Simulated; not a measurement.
An input:

```yaml
crystal:
  lattice:
    - [0.0, 3.4864988742, 3.4864988742]
    - [3.4864988742, 0.0, 3.4864988742]
    - [3.4864988742, 3.4864988742, 0.0]
  atoms:
    - { symbol: Tl, position: [0.125, 0.125, 0.125] }
    - { symbol: Tl, position: [0.875, 0.875, 0.875] }
hamiltonian:
  xc: revpbe
  pseudopotentials:
    kind: paw
    paw:
      Tl: "pseudopotentials/Tl.paw"
basis:
  ecutwfc: 420
  fft_grid_basis: typed
kpoints:
  mp_grid: { grid: [12, 12, 12], shift: [0, 0, 0] }
magnetization:
  spin_polarized: false
scf:
  occupations: { method: fermi_dirac, width: 0.1 }
output:
  stress: true
```

Output

```
Engine: dft, aarch64-unknown-linux-gnu
Pseudopotentials: kind: paw
Pseudopotential: Tl, paw, valence charge 13, recommended cutoff 420 eV (normal) 
Functional definition: revPBE
  parameter kappa = 1.245
  parameter beta = 0.06672455060314922
  exchange = pbe_x(kappa = kappa, mu = beta*pi^2/3)
  correlation = pbe_c(beta = beta)
Crystal: 2 atoms, lattice volume = 84.761 Å³
Basis set: ecut = 420 eV, 1639 PW (Γ)
Bands: 17, of which v1, the nominal top of the filled ones, is band 13 counted from 1 (12 counted from 0)
Symmetry: 48 space group operations
Space group: Fd-3m (ITA 227), of the structure as read, at distance tolerance 4.4e-5 Å
k-points: 72 of 1728
Non-local potential: Tl, projectors of the file, l = 0: 2, l = 1: 2, l = 2: 2, l = 3: 1
PAW form: soft (Blöchl's): semilocal exchange-correlation on the pseudo side does not see the compensation charge
PAW frozen core: Tl, regenerated for the run's functional, and the local potential with it (the file was generated under x = pbe(κ = 0.804, μ = 0.2195149727645171), c = pbe(β = 0.06672455060314922))
PAW one-centre angular grid: Tl, 590 points (default); XC on 64 Gauss nodes
Initial density: superposition of atomic densities (neutral atoms: chi_scale 0, normalization atom), corrected by the library's trained network
Initial wavefunctions: pseudopotential atomic-orbital guess
Functional: x = revpbe(κ = 1.245, μ = 0.2195149727645171), c = pbe(β = 0.06672455060314922)
SCF iter   1: F=—  HF=-22908.909506 eV  |F-HF|=—  |Δ(HF+E_count)|=         —  Δρ=1.10e-3  dr2=1.02e-3  ethr=1.77e-3  ⟨swp⟩=5.7  Hψ=6265  notcnv=0
SCF iter   2: F=—  HF=-22908.910122 eV  |F-HF|=—  |Δ(HF+E_count)|=   6.16e-4  Δρ=6.88e-4  dr2=5.01e-4  ethr=3.91e-6  ⟨swp⟩=2.0  Hψ=2962  notcnv=0
SCF iter   3: F=—  HF=-22908.910140 eV  |F-HF|=—  |Δ(HF+E_count)|=   1.78e-5  Δρ=2.71e-4  dr2=7.87e-5  ethr=1.93e-6  ⟨swp⟩=2.0  Hψ=2162  notcnv=0
SCF iter   4: F=—  HF=-22908.910194 eV  |F-HF|=—  |Δ(HF+E_count)|=   5.40e-5  Δρ=8.91e-5  dr2=1.15e-5  ethr=3.03e-7  ⟨swp⟩=3.0  Hψ=2215  notcnv=0
SCF iter   5: F=—  HF=-22908.910201 eV  |F-HF|=—  |Δ(HF+E_count)|=   6.89e-6  Δρ=1.62e-5  dr2=2.98e-7  ethr=4.42e-8  ⟨swp⟩=2.1  Hψ=1526  notcnv=0
SCF iter   6: F=-22908.910201 eV  HF=-22908.910201 eV  |F-HF|=1.12e-8  |Δ(HF+E_count)|=   1.78e-7  Δρ=2.20e-6  dr2=2.93e-9  ethr=3.85e-10  ⟨swp⟩=4.3  Hψ=4375  notcnv=0
SCF 1 converged in 6 iterations: F = -22908.910201 eV  dr2 = 2.93e-9
SCF converged after 6 iterations
Free energy (F): -22908.910201 eV
Harris-Foulkes:  -22908.910201 eV  (|F-HF|=1.12e-8)
Internal energy: -22908.855060 eV  (E = F + TS)
E sigma→0 (E₀):  -22908.882630 eV
Entropy (-TS):   -0.055141 eV (-27.571 meV/atom)
Fermi energy:    5.818890 eV
--- Per-component energies (eV) ---
  E_band       = -105.136065
  E_kinetic    = 667.186661
  E_local      = -2460.536801  (includes V_loc(G=0)·N_el)
  E_nonlocal   = 633.573642
  E_hartree    = 941.494691
  E_xc         = -461.017324
  E_vxc        = -282.418775  (∫ρ·V_xc dr)
  E_paw        = -20349.731150  (= ΣΔE_a)
  E_vpaw       = -545.930433  (= ΣTr[D̂ρ^β])
  E_aug_tail   = 0.000068  (compensation charges beyond the density's cutoff)
  E_ewald      = -1879.964607
  E_core_change = 0.139761  (= ΣΔE_core)
  E_smearing   = -0.055141  (= −TS)
  E_closure    = -0.000000  (closes the sum)
  Σ components = -22908.910201   (vs F -22908.910201, Δ=0.00e0)
--- Stress (GPa, compression-positive) ---
        1.920228       0.000000      -0.000000
       -0.000000       1.920228       0.000000
        0.000000       0.000000       1.920228
  P = ⅓ Tr σ = 1.9202 GPa (19.202 kbar)
```

Time and hardware: the revPBE equation of state behind this (2 atoms in its input) took 3.6 s (wall time) on 2 threads (processor not recorded). The program was a development build.
